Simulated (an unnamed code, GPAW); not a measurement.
CsH: PBE in single-zeta orbitals, run from Python

These are simulated results from GPAW 26.7.0, not measurements. The cell was built from a prototype and was relaxed with r2SCAN in plane waves (unnamed code). It may be hypothetical. It is a single sheet, repeated along a and b, with vacuum along c. All runs are without spin polarisation.

The sheet's in-plane cell has a = 5.088 Å, b = 5.088 Å (γ = 120.0°), and its outermost atoms lie 0.00 Å apart along the normal. Cs is surrounded by 3 H at 2.94 Å; H is surrounded by 3 Cs at 2.94 Å.

The basis is minimal: single zeta, one radial function for each shell that the log's basis lists. It describes the filled bands fairly and the empty ones poorly.

run.py reads:

```python
import json
from ase import Atoms
from gpaw import GPAW, PW, FermiDirac

atoms = Atoms(['Cs', 'H'],
              cell=[[5.08790031, 0.0, 0.0], [-2.54395016, 4.40625092, 0.0], [0.0, 0.0, 24.6]],
              scaled_positions=[[0.333333333, 0.666666667, 0.333333333], [0.666666667, 0.333333333, 0.333333333]],
              pbc=True)
calc = GPAW(mode='lcao', basis='sz(dzp)', h=0.2, xc='PBE', kpts={'size': (6, 6, 1), 'gamma': True},
            occupations=FermiDirac(0.02), maxiter=100, legacy_gpaw=True, txt='gpaw.txt')
atoms.calc = calc
res = {'energy': atoms.get_potential_energy(force_consistent=True)}
res['electrons'] = calc.get_number_of_electrons()
res['k'] = calc.get_ibz_k_points().tolist()
res['levels'] = [calc.get_eigenvalues(kpt=i).tolist() for i in range(len(res['k']))]
points = [[0.0, 0.0, 0.0], [0.5, 0.0, 0.0], [0.333333, 0.333333, 0.0], [0.166667, 0.166667, 0.0]]
bands = calc.fixed_density(kpts=points, symmetry='off', txt='bands.txt')
res['points'] = [bands.get_eigenvalues(kpt=i).tolist() for i in range(len(points))]
json.dump(res, open('results.json', 'w'))
print('free energy (eV):', round(res['energy'], 5))
```

Command: `python run.py`.

The log gpaw.txt, trimmed of paths, versions and times, then the last line on the terminal. An iter line gives the energy in eV and the logarithms of the changes of orbitals (plane waves alone) and density (c: converged):

```
___ ___ ___ _ _ _
 |   |   |_  | | | |

 | | | | | . | | | |

 |__ |  _|___|_____|  26.7.0
 |___|_|

Input parameters:
  basis: sz(dzp)
  h: 0.2
  kpts: {gamma: True,
         size: (6, 6, 1)}
  maxiter: 100
  mode: lcao
  occupations: {fixmagmom: False,
                name: fermi-dirac,
                width: 0.02}
  xc: PBE

System changes: positions, numbers, cell, pbc, initial_charges, initial_magmoms

Initialize ...

species:
  Cs:
    name:    Caesium
    Z:       55.0
    valence: 9
    core:    46
    charge:  0.0  # [|e|]
    compensation charges:
      type: gauss
      rc: 0.33  # [Å]
      lmax: 2
    cutoffs:
      filter: 2.06  # [Å]
      core: 2.51  # [Å]
    projectors
    | kind |    occ | energy [eV] | rcut [Å] |

    |------|--------|-------------|----------|

    |   5s |  2.000 |     -26.706 |    1.164 |

    |   6s |  1.000 |      -2.085 |    1.164 |

    |   5p |  6.000 |     -13.523 |    1.058 |

    |    p |        |      13.688 |    1.058 |

    |    d |        |       0.000 |    1.058 |

    LCAO basis set for Cs:
      Name: sz(dzp)
      Number of radial functions: 5
      Number of spherical harmonics: 13
        l=0, rc=5.2188 Bohr: 5s-sz confined orbital
        l=0, rc=14.1406 Bohr: 6s-sz confined orbital
        l=1, rc=6.3281 Bohr: 5p-sz confined orbital
        l=1, rc=16.0000 Bohr: 6p-sz confined orbital
        l=2, rc=16.0000 Bohr: 5d-sz confined orbital
      Number of RI-basis functions 0

  H:
    name:    Hydrogen
    Z:       1.0
    valence: 1
    core:    0
    charge:  0.0  # [|e|]
    compensation charges:
      type: gauss
      rc: 0.15  # [Å]
      lmax: 2
    cutoffs:
      filter: 0.85  # [Å]
      core: 0.53  # [Å]
    projectors
    | kind |    occ | energy [eV] | rcut [Å] |

    |------|--------|-------------|----------|

    |   1s |  1.000 |      -6.494 |    0.476 |

    |    s |        |      20.717 |    0.476 |

    |    p |        |       0.000 |    0.476 |

    LCAO basis set for H:
      Name: sz(dzp)
      Number of radial functions: 1
      Number of spherical harmonics: 1
        l=0, rc=6.4219 Bohr: 1s-sz confined orbital
      Number of RI-basis functions 0

Reference energy: -211812.566648  # eV

Spin-paired calculation

Convergence criteria:
 Maximum [total energy] change in last 3 cyles: 0.0005 eV / valence electron
 Maximum integral of absolute [dens]ity change: 0.0001 electrons / valence electron
 Maximum integral of absolute [eigenst]ate change: 4e-08 eV^2 / valence electron
 Maximum number of scf [iter]ations: 100
 (Square brackets indicate name in SCF output, whereas a 'c' in
 the SCF output indicates the quantity has converged.)

Symmetries present (total): 1

  ( 1  0  0)
  ( 0  1  0)
  ( 0  0  1)

36 k-points: 6 x 6 x 1 Monkhorst-Pack grid + [1/12,1/12,0.000000]
20 k-points in the irreducible part of the Brillouin zone
       k-points in crystal coordinates                weights
   0:     0.00000000    0.00000000    0.00000000          1/36
   1:     0.00000000    0.16666667    0.00000000          2/36
   2:     0.00000000    0.33333333    0.00000000          2/36
   3:     0.00000000    0.50000000    0.00000000          1/36
   4:     0.16666667   -0.33333333    0.00000000          2/36
   5:     0.16666667   -0.16666667    0.00000000          2/36
   6:     0.16666667    0.00000000    0.00000000          2/36
   7:     0.16666667    0.16666667    0.00000000          2/36
   8:     0.16666667    0.33333333    0.00000000          2/36
   9:     0.16666667    0.50000000    0.00000000          2/36
          ...
  19:     0.50000000    0.50000000    0.00000000          1/36

Wave functions: LCAO
  Diagonalizer: Serial LAPACK
  Atomic Correction: dense with blas
  Data-type: complex

Occupation numbers: Fermi-Dirac:
  width: 0.0200  # eV

Eigensolver
   LCAO using direct dense diagonalizer

Densities:
  Coarse grid: 24*24*124 grid
  Fine grid: 48*48*248 grid
  Total Charge: 0.000000

Density mixing:
  Method: separate
  Backend: msr1
  Linear mixing parameter: 0.05
  old densities: 10
  Width of damping distribution: 1.1
  Damping of long wavelength oscillations: 20

Hamiltonian:
  XC and Coulomb potentials evaluated on a 48*48*248 grid
  Using the PBE Exchange-Correlation functional
  Interpolation: tri-quintic (5. degree polynomial)
  Poisson solver: FastPoissonSolver using
    Stencil: 8*3+1=25 point O(h^6) finite-difference Laplacian
    FFT axes: [np.int64(0), np.int64(1), np.int64(2)]
    FST axes: []

XC parameters: PBE with 2 nearest neighbor stencil

Total number of cores used: 1

Number of atoms: 2
Number of atomic orbitals: 14
Number of bands in calculation: 6
Number of valence electrons: 10
Bands to converge: occupied
Positions:
   0 Cs    -0.000000    2.937501    8.200000    ( 0.0000,  0.0000,  0.0000)
   1 H      2.543950    1.468750    8.200000    ( 0.0000,  0.0000,  0.0000)

Unit cell:
           periodic     x           y           z      points  spacing
  1. axis:    yes    5.087900    0.000000    0.000000    24     0.1836
  2. axis:    yes   -2.543950    4.406251    0.000000    24     0.1836
  3. axis:    yes    0.000000    0.000000   24.600000   124     0.1984

  Lengths:   5.087900   5.087900  24.600000
  Angles:   90.000000  90.000000 120.000000

Effective grid spacing dv^(1/3) = 0.1977

iter:   1    -5.219239        c
iter:   2    -5.013845        c -0.84
iter:   3    -3.945747        c -0.87
iter:   4    -3.936042        c -1.52
iter:   5    -3.939472        c -1.69
iter:   6    -3.938310c       c -2.33
iter:   7    -3.938256c       c -2.95
iter:   8    -3.938256c       c -3.88
iter:   9    -3.938256c       c -4.71c

Converged after 9 iterations.

Energy contributions relative to reference atoms: (reference = -211812.566648)

Kinetic:         -1.456791
Potential:       +1.990807
External:        +0.000000
XC:              -4.485760
Entropy (-ST):   -0.000000
Local:           +0.013489
SIC:             +0.000000
--------------------------
Free energy:     -3.938256
Extrapolated:    -3.938256

Showing only first 2 kpts
 Kpt  Band  Eigenvalues  Occupancy
  0     3    -10.69927    2.00000
  0     4     -3.36803    2.00000
  0     5      0.15250    0.00000

  1     3    -10.71247    2.00000
  1     4     -3.17444    2.00000
  1     5      0.25010    0.00000

Fermi level: -1.73275

Gap: 2.688 eV
Transition (v -> c):
  (s=0, k=14, n=4, [0.33, 0.33, 0.00]) -> (s=0, k=0, n=5, [0.00, 0.00, 0.00])
Direct/indirect transitions are different
Direct gap: 3.327 eV
Transition at: (s=0, k=11, n=4, [0.33, -0.17, 0.00])

free energy (eV): -3.93826
```

The gap in the log is over the mesh alone; results.json adds the listed points. PBE in single-zeta orbitals gives a gap of 2.69 eV. On the same cell, plane-wave PBE (unnamed code, 6×6×1 k points and the special points) gives a gap of 2.56 eV and r2SCAN a gap of 3.13 eV; on shared hosts these took about 7.8 and 24 core-seconds on the 2-atom cell. Spin-orbit coupling, left out in all these runs, can cut or reorder the gap by tenths of an eV, up to about 1 eV with Pb or Bi.

The runs are scalar-relativistic, without spin-orbit coupling.
